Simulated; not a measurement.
## AlIn3N4 (ordering on wurtzite) by several functionals

All numbers come from a PAW code. Simulation only: non-magnetic, and no claim that this is the phase found in nature.

The cell is an ordered 8-atom cell of AlIn3N4 on the wurtzite lattice (Pm); cell and atoms were relaxed with r2SCAN. The symmetry is Pm (No. 6, monoclinic); conventional cell a = 5.552 Å, b = 3.417 Å, c = 5.969 Å, β = 90.2°, 14.15 Å³ an atom. Al has 4 N at 1.89–1.99 Å; In has 4 N at 2.15–2.22 Å; In has 4 N at 2.12–2.20 Å; In has 4 N at 2.12–2.16 Å; N has 1 Al at 1.89 Å and 3 In at 2.14 Å; N has 4 In at 2.12–2.15 Å; N has 2 Al at 1.99 Å and 2 In at 2.20–2.22 Å; N has 1 Al at 1.91 Å and 3 In at 2.16 Å.

On this one geometry the levels give:
```
  level  k mesh  gap (eV)    kind  edges  least direct gap (eV)        rough cost
    PBE   6×8×4      0.41  direct      Γ                   0.41   25 core-seconds
PBE+SOC   6×8×4      0.41  direct      Γ                   0.41  2.2 core-minutes
 r2SCAN   6×8×4      0.73  direct      Γ                   0.73   40 core-seconds
  HSE06   4×4×4      1.42  direct      Γ                   1.42    5 core-minutes
   PBE0   4×4×4      2.08  direct      Γ                   2.08    5 core-minutes
```
PBE, PBE+SOC: smearing of 0.02 eV; the others have fixed occupations.
Wave cutoffs: 420 eV, 500 eV (r2SCAN).
Costs come from shared machines and give only the order; PBE's includes the band path. The runs had 4 threads of Intel(R) Xeon(R) 6975P-C (Granite Rapids) (shared host).

The HSE06 gap is direct at Γ: 1.42 eV. Spin-orbit coupling changes the PBE gap by 0.00 eV, to 0.41 eV.

r2SCAN covers 32 % of the step from PBE to HSE06, while HSE06 needs about 7 times r2SCAN's rough cost (on a coarser mesh). Spin-orbit coupling moves the least or the direct gap by up to 0.01 eV, so it can be left out where a tenth of an eV counts. Among these functionals the gap stays direct.

Only the levels marked +SOC include spin-orbit coupling.

The meshes of the hybrids are coarse, so their gaps aren't converged to the digits shown.
